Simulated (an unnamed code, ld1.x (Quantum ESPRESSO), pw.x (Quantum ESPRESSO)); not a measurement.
**lead: does the TM potential hold in the solid?**

ld1.x (Quantum ESPRESSO) 7.5 input, shortened:

```
&input
   title='Pb', zed=82., rel=1, dft='PBE', iswitch=3,
   config='[Xe] 4f14 5d10 6s2 6p2'
 /
 &inputp
   pseudotype=2, tm=.true., lloc=1,
   nlcc=.true., new_core_ps=.true.
 /
3
6S  1  0   2.00   0.00  1.94  1.94  0.0
5D  3  2  10.00   0.00  1.78  1.78  0.0
6P  2  1   2.00   0.00  2.14  2.14  0.0
 &test
   configts(1)='5d10 6s2 6p2'
 /
```

Crystal test: sc Pb in pw.x 7.5, no spin, 10³ k-points, Fermi–Dirac smearing 0.01 Ry, cutoffs 110/440 Ry. The reference is all-electron LAPW (unnamed code) with the same functional, mesh and smearing; V0 and B0 come from Birch–Murnaghan fits to the pressures at five volumes. Errors are pseudo minus all-electron; Δ is the rms difference of the E(V) curves that follow from these fits, minima aligned, over ±6 % about the mean V0. Mesh and smearing are coarse, so the numbers serve the comparison and aren't converged zero-temperature values; the lattice is a test structure that the element need not adopt.

| V (Å³/atom) | P all-electron (GPa) | P pseudo (GPa) |
| --- | --- | --- |
| 32.825 | 1.89 | 3.05 |
| 33.689 | 0.81 | 1.86 |
| 34.553 | -0.11 | 0.82 |
| 35.417 | -0.91 | -0.07 |
| 36.281 | -1.60 | -0.85 |

All-electron: a0 = 3.254 Å (V0 = 34.44 Å³/atom), B0 = 34.9 GPa.

Pseudopotential: mean pressure error (GPa): +0.95; a0 (Å): 3.282; a0 error (%): +0.86; B0 error (%): -1.1; Δ (meV/atom): 6.9. This is a poor potential for the solid.

Problem. At the middle volume, how do free energy and pressure move when the wave cutoff is lowered (ecutrho kept at four times it)?

Solution.

```tsv
cutoff (Ry)	shift of F (meV/atom)	shift of P (GPa)
50	+218.1	-9.96
66	+24.5	+0.15
88	+6.5	-0.03
```

The run at the middle volume (56 k-points, 6 iterations) took about 31 s on one core of a shared host (Neoverse-V2, 96 threads, 742 GiB, load 37).
